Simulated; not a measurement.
AcN (PtS-type structure)

Level of theory: DFT, PBEsol, scalar-relativistic, no spin polarisation; plane waves to 600 eV with PAW datasets, 8×8×6 k-mesh, Gaussian smearing of 0.05 eV. The datasets are the program's generated set soft_2.

```cif
data_structure
_symmetry_space_group_name_H-M 'P4_2/mmc'
_symmetry_Int_Tables_number 131
_cell_length_a 3.8170
_cell_length_b 3.8170
_cell_length_c 6.6278
_cell_angle_alpha 90.000
_cell_angle_beta 90.000
_cell_angle_gamma 90.000
_cell_volume 96.57
loop_
_atom_site_label
_atom_site_type_symbol
_atom_site_symmetry_multiplicity
_atom_site_Wyckoff_symbol
_atom_site_fract_x
_atom_site_fract_y
_atom_site_fract_z
_atom_site_occupancy
Ac1 Ac 2 c 0.00000 0.50000 0.00000 1
N1 N 2 e 0.00000 0.00000 0.25000 1
```

The cell came from substitution into a structure type; whether the compound takes it is for experiment to say.

The cell above was scaled in volume, and shape and atoms were relaxed at each volume within its symmetry. Energies are counted from the cell above.

The cell is relaxed to zero pressure at this level.

```tsv
V (Å³/atom)	ΔE (meV/atom)	P (GPa)
23.18	9.4	3.3
23.66	?	?
24.14	0.0	0.0
24.62	2.2	-1.4
25.11	8.2	-2.6
```

Q: Fill in the withheld row.

A: ΔE (meV/atom): 2.2, P (GPa): 1.5.

Q: What do the points give for the equilibrium volume, the bulk modulus and its pressure derivative (third-order Birch–Murnaghan)?

A: V0 = 24.13 Å³/atom, B0 = 73 GPa, B0′ isn't fixed: the energies give 5.6, and a fit of the pressures differs by over 0.35.

B0·V0 = 72.6 GPa × 24.13 Å³ = 10.93 eV/atom sets the scale: near the minimum ΔE ≈ ½ B0 V0 x², with x = V/V0 − 1, and a pressure of 0.7 GPa squeezes the volume by about 1 %. At the ends of the curve: x = −4.0 % predicts 8.5 meV/atom and the run gives 9.4; x = +4.0 % predicts 9.0 meV/atom and the run gives 8.2. Compression costs more and expansion less than the parabola says, since the crystal stiffens as it shrinks; B0′ measures that.

Scalar-relativistic only: spin–orbit splittings of the heavy atoms' levels are missing. The run is a metal.

Wall-clock times with 4 atoms in the input, where recorded: PBEsol fixed-volume relaxation (4 runs), 19 to 21 s each; PBEsol single point, 23 s. They ran on 4 threads (processor not recorded). Launch command: `dft run input.yaml --threads 4 --pin off --max-ram 4096MiB --backend cpu --events-out ev --progress --plain --runs-dir out`. This isn't a like-for-like benchmark. The program was a development build.
